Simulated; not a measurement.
All numbers below come from DFT PBE, scalar-relativistic, plane waves, PAW. All cells share a 420 eV cutoff and Γ-centred k meshes spaced at most about 0.3 Å⁻¹ (about 0.25 or finer for metals, 2π included). No spin polarisation.

Temperature and zero-point effects are left out.

Two relaxed structures of Cu₄Sn:

A.

```yaml
crystal:
  lattice:
    - [-2.89245, 2.89245, 2.89245]
    - [2.89245, -2.89245, 2.89245]
    - [2.89245, 2.89245, -2.89245]
  atoms:
    - { symbol: Cu, position: [0.50000, 0.50000, 0.50000] }
    - { symbol: Cu, position: [0.50000, 0.00000, 0.00000] }
    - { symbol: Cu, position: [0.00000, 0.00000, 0.50000] }
    - { symbol: Cu, position: [0.00000, 0.50000, 0.00000] }
    - { symbol: Sn, position: [0.00000, 0.00000, 0.00000] }
```

B.

```yaml
crystal:
  lattice:
    - [2.93814, 0.00000, 0.00000]
    - [-1.46907, 2.54451, 0.00000]
    - [0.00000, 0.00000, 20.29967]
  atoms:
    - { symbol: Cu, position: [0.33333, 0.66667, 0.86189] }
    - { symbol: Cu, position: [0.33333, 0.66667, 0.04609] }
    - { symbol: Cu, position: [0.33333, 0.66667, 0.45391] }
    - { symbol: Cu, position: [0.33333, 0.66667, 0.63811] }
    - { symbol: Cu, position: [0.66667, 0.33333, 0.95391] }
    - { symbol: Cu, position: [0.66667, 0.33333, 0.13811] }
    - { symbol: Cu, position: [0.66667, 0.33333, 0.36189] }
    - { symbol: Cu, position: [0.66667, 0.33333, 0.54609] }
    - { symbol: Sn, position: [0.33333, 0.66667, 0.25000] }
    - { symbol: Sn, position: [0.66667, 0.33333, 0.75000] }
```

Task: Which form is favoured at zero pressure, and by what margin per atom?

Result: B is lower, by 236 meV/atom. A has space group Im-3m (No. 229), 19.4 Å³/atom and no gap on its mesh; B has Cu and Sn ordered on hcp sites, space group P6_3/mmc (No. 194), 15.2 Å³/atom and no gap. Counting all near atoms (those within 1.25 times the shortest distance at each site; a plus sign parts nearer from farther groups; a slash parts the counts of unlike sites), A has Cu 2+6, Sn 8 and B has Cu 3+9/6+6, Sn 12. The denser one is the lower, and pressure would at first widen the difference. Even the lower one lies +0.29 eV/atom against the reference forms of the elements (uncorrected), so neither is stable at this level. Both come from invented guesses. The lowest form computed isn't among them: it has Cu and Sn ordered on fcc sites, space group I4/m (No. 87), 14.0 Å³/atom and lies 258 meV/atom below the best shown.

Cells relaxed within their symmetry can be saddle points. Some types were kept out of the candidates beforehand, so the set may lack a known form.

The 236 meV/atom preference for B is mainly a matter of packing. A is a bcc-like arrangement with many of its cube centres empty: Sn is squeezed against eight Cu atoms, while the Cu–Cu contacts are stretched well beyond those in copper metal. Metallic bonding without a gap gains little from such voids, and B removes them.

B has a flaw of its own, as it gathers Sn into complete close-packed layers. The large Sn atoms and the smaller Cu atoms must then share one in-plane spacing, which compresses the Sn sheets and stretches the Cu ones, and half of each Sn atom's neighbours are Sn rather than Cu. The I4/m form probably gains its further 258 meV/atom by dispersing Sn among Cu, which relieves this misfit and allows more Cu–Sn contacts.

The positive energy of B therefore reflects an unfavourable arrangement, not a general reluctance of Cu and Sn to combine: the system is known for Cu-rich intermetallics, several of them electron compounds with large, complex cells.
